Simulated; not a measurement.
All numbers below come from DFT PBE, scalar-relativistic, plane waves, PAW. All cells share a 420 eV cutoff and Γ-centred k meshes spaced at most about 0.3 Å⁻¹ (about 0.25 or finer for metals, 2π included). No spin polarisation.

All energies are static (0 K, no zero-point motion).

Two relaxed structures of Al₂Ga₃Sb₃:

A.

```xyz
8
Lattice="4.1890 0.0000 0.0000 -2.0945 3.6278 0.0000 0.0000 0.0000 12.3955" Properties=species:S:1:pos:R:3 pbc="T T T"
Al    0.0000    2.4185    1.5689
Al    2.0945    1.2093   10.8266
Ga    0.0000    2.4185    4.7212
Ga    0.0000    0.0000    6.1978
Ga    2.0945    1.2093    7.6743
Sb    2.0945    1.2093    3.1980
Sb    0.0000    2.4185    9.1975
Sb    0.0000    0.0000    0.0000
```

B.

```xyz
8
Lattice="4.3996 0.0000 0.0000 -2.1998 3.8102 0.0000 0.0000 0.0000 13.3462" Properties=species:S:1:pos:R:3 pbc="T T T"
Al    0.0000    0.0000    2.4287
Al    0.0000    2.5401    6.0260
Ga    2.1998    1.2701    9.7077
Ga    0.0000    0.0000   10.0566
Ga    0.0000    2.5401   11.9418
Sb    0.0000    2.5401    3.3092
Sb    2.1998    1.2701    6.9395
Sb    0.0000    0.0000   13.0519
```

Problem. Which is lower in energy, and by how much?

Solution. B is lower, by 44 meV/atom. A has space group P-3m1 (No. 164), 23.5 Å³/atom and no gap on its mesh; B has space group P3m1 (No. 156), 28.0 Å³/atom and no gap. Counting Sb atoms around Al and Ga (those within 1.25 times the shortest such distance or 1.15 times the sum of covalent radii, 1.27 where that leaves under three; the shortest distance is added where it exceeds 1.18 times the sum of covalent radii; a slash parts the counts of unlike sites), A has Al 6, Ga 3/6 from 3.9 Å and B has Al 4, Ga 1/3. The lower one is the more open, so pressure narrows the difference. In A, around Al lie 6 Sb at 2.88–2.92 Å and 1 Ga at 3.15 Å; Ga on a site of symmetry 3m has 3 Ga at 2.83 Å, 3 Sb at 2.86 Å and 1 Al at 3.15 Å; around Sb on a site of symmetry 3m lie 3 Ga at 2.86 Å and 3 Al at 2.92 Å; 2 more sites not described. In B, around Al on its first site lie 4 Sb at 2.69–2.72 Å; Ga on its first site is surrounded by 3 Ga at 2.56 Å, 1 Sb at 2.77 Å and 3 Ga at 3.38 Å; Sb on its first site is surrounded by 4 Al at 2.69–2.72 Å; 5 more sites not described. Both come from invented guesses. The lowest form computed isn't among them: it has space group P-4m2 (No. 115), 29.2 Å³/atom and lies 17 meV/atom below the best shown.

Spin–orbit coupling, which can matter for Sb, is left out. Cells relaxed within their symmetry can be saddle points. Some candidate types were left out of the draw beforehand, so a known form may be missing.
